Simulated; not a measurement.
All numbers below come from DFT PBE, scalar-relativistic, plane waves, PAW. Settings: cutoff 420 eV, Γ-centred meshes spaced at most about 0.3 Å⁻¹, and about 0.25 Å⁻¹ or finer for metals (2π included), Gaussian smearing. No spin polarisation.

All energies are static (0 K, no zero-point motion).

**Question.** Order these relaxed structures of Si₅Mo₂ by energy, lowest first, with the energy over the lowest of them.
A.

```
CELL_PARAMETERS angstrom
4.58231 0.00000 0.00000
1.53502 4.38375 0.00000
1.95148 1.23462 5.42253
ATOMIC_POSITIONS crystal
Si 0.61696 0.62440 0.96083
Si 0.17277 0.31091 0.94796
Si 0.79126 0.81371 0.50981
Si 0.32643 0.31972 0.48860
Si 0.97582 0.82237 0.06927
Mo 0.35286 0.88846 0.29137
Mo 0.76390 0.22045 0.73216
```

B.

```
CELL_PARAMETERS angstrom
4.22595 -3.16106 0.00000
4.22595 3.16106 0.00000
-2.16458 0.00000 4.09249
ATOMIC_POSITIONS crystal
Si 0.00000 0.00000 0.00000
Si 0.59269 0.21632 0.63777
Si 0.78368 0.40731 0.36223
Si 0.40731 0.78368 0.36223
Si 0.21632 0.59269 0.63777
Mo 0.50000 0.00000 0.00000
Mo 0.00000 0.50000 0.00000
```

**Answer.** A (0 meV/atom), B (314 meV/atom). Forms: A P1; B C2/m. Counting Si atoms around Mo (those within 1.25 times the shortest such distance or 1.15 times the sum of covalent radii, 1.27 where that leaves under three; a slash parts the counts of unlike sites): A has Mo 8/9; B has Mo 8. A and B both hold Si–Si bonds in all directions. Origin: A, invented, then shaken at random and relaxed again; B, invented.

Cells relaxed within their symmetry can be saddle points. Some structure types and database cells were kept out of the candidates from the start, so a known form may be missing.
